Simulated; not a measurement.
Level of theory: DFT PBE, scalar-relativistic, plane waves, PAW. All cells share a 420 eV cutoff and Γ-centred k meshes spaced about 0.3 Å⁻¹ or finer (0.25 for metals, 2π included). No spin polarisation.

Structures of ScTl₃SbBr₃, relaxed with PBE:

A.

```cif
data_structure
_symmetry_space_group_name_H-M 'Cmmm'
_symmetry_Int_Tables_number 65
_cell_length_a 8.1387
_cell_length_b 11.5640
_cell_length_c 6.0116
_cell_angle_alpha 90.000
_cell_angle_beta 90.000
_cell_angle_gamma 90.000
_cell_volume 565.78
loop_
_atom_site_label
_atom_site_type_symbol
_atom_site_symmetry_multiplicity
_atom_site_Wyckoff_symbol
_atom_site_fract_x
_atom_site_fract_y
_atom_site_fract_z
_atom_site_occupancy
Sc1 Sc 2 c 0.50000 0.00000 0.50000 1
Tl1 Tl 4 e 0.25000 0.25000 0.00000 1
Tl2 Tl 2 d 0.00000 0.00000 0.50000 1
Sb1 Sb 2 b 0.50000 0.00000 0.00000 1
Br1 Br 4 j 0.50000 0.77475 0.50000 1
Br2 Br 2 a 0.00000 0.00000 0.00000 1
```

B.

```cif
data_structure
_symmetry_space_group_name_H-M 'P4/mmm'
_symmetry_Int_Tables_number 123
_cell_length_a 4.5142
_cell_length_b 4.5142
_cell_length_c 14.6364
_cell_angle_alpha 90.000
_cell_angle_beta 90.000
_cell_angle_gamma 90.000
_cell_volume 298.26
loop_
_atom_site_label
_atom_site_type_symbol
_atom_site_symmetry_multiplicity
_atom_site_Wyckoff_symbol
_atom_site_fract_x
_atom_site_fract_y
_atom_site_fract_z
_atom_site_occupancy
Sc1 Sc 1 a 0.00000 0.00000 0.00000 1
Tl1 Tl 2 h 0.50000 0.50000 0.21538 1
Tl2 Tl 1 b 0.00000 0.00000 0.50000 1
Sb1 Sb 1 c 0.50000 0.50000 0.00000 1
Br1 Br 2 g 0.00000 0.00000 0.18479 1
Br2 Br 1 d 0.50000 0.50000 0.50000 1
```

C.

```cif
data_structure
_symmetry_space_group_name_H-M 'P4/mmm'
_symmetry_Int_Tables_number 123
_cell_length_a 4.2073
_cell_length_b 4.2073
_cell_length_c 16.0631
_cell_angle_alpha 90.000
_cell_angle_beta 90.000
_cell_angle_gamma 90.000
_cell_volume 284.34
loop_
_atom_site_label
_atom_site_type_symbol
_atom_site_symmetry_multiplicity
_atom_site_Wyckoff_symbol
_atom_site_fract_x
_atom_site_fract_y
_atom_site_fract_z
_atom_site_occupancy
Sc1 Sc 1 a 0.00000 0.00000 0.00000 1
Tl1 Tl 2 g 0.00000 0.00000 0.20397 1
Tl2 Tl 1 d 0.50000 0.50000 0.50000 1
Sb1 Sb 1 c 0.50000 0.50000 0.00000 1
Br1 Br 2 h 0.50000 0.50000 0.27976 1
Br2 Br 1 b 0.00000 0.00000 0.50000 1
```

With PBE the energies per atom relative to A are: B −219 meV, C −42 meV.

Problem. What do the differences become with r2SCAN (500 eV) at these PBE geometries?

Solution. The order stays B < C < A.

```json
{"cell": "A", "group": "Cmmm", "coarse PBE screen (meV/atom, to 10)": "0", "PBE, fine mesh (meV/atom)": "0", "r2SCAN at the PBE cell (meV/atom)": "0", "r2SCAN pressure (GPa)": "-0.7", "gap PBE (eV)": "0.00", "gap r2SCAN (eV)": "0.00"}
{"cell": "B", "group": "P4/mmm", "coarse PBE screen (meV/atom, to 10)": "-220", "PBE, fine mesh (meV/atom)": "-219", "r2SCAN at the PBE cell (meV/atom)": "-231", "r2SCAN pressure (GPa)": "-0.6", "gap PBE (eV)": "0.17", "gap r2SCAN (eV)": "0.42"}
{"cell": "C", "group": "P4/mmm", "coarse PBE screen (meV/atom, to 10)": "-50", "PBE, fine mesh (meV/atom)": "-42", "r2SCAN at the PBE cell (meV/atom)": "-48", "r2SCAN pressure (GPa)": "-0.7", "gap PBE (eV)": "0.00", "gap r2SCAN (eV)": "0.00"}
```

Energies count from A, gaps are read on the mesh, and pressure is positive in compression.

No dispersion correction is applied, so the spacing and binding between layers, chains or molecules are poorly described (P4/mmm at 37.3 Å³/atom), and this can change margins and order among such cells. Spin–orbit coupling, which can matter for Sb and Tl, is left out. Kohn–Sham gaps at this level usually fall short of measured ones. The missing spin–orbit coupling can work the other way here. A magnetic state wasn't ruled out in cells without spin, among them Cmmm. Trial moments fell under 0.15 μB along the way in Cmmm and P4/mmm; another start might hold them. Small gaps are read on the mesh alone, and bands can cross between its points. With atoms moved at random, B (by 13 meV/atom) fell into a lower structure. A and C had no clear such test and can be saddle points.

Wall-clock times, where recorded: PBE single point (2 runs, 8 atoms), 23 to 76 s each on one thread; r2SCAN single point (3 runs, 8 atoms), 71 s to 2.1 min each on one thread; PBE cell relaxation (3 runs, 8 atoms), 2 to 3.2 min each on one thread; PBE phonon run, 31 min on 3 threads. They ran on Arm Neoverse V1. Launch command of the longest: `dft run input.yaml --threads 3 --pin off --max-ram 7680MiB --backend cpu --events-out ev --progress --plain --runs-dir out`. Each time covers all that its run computed. The hosts were shared, and the program was a development build.
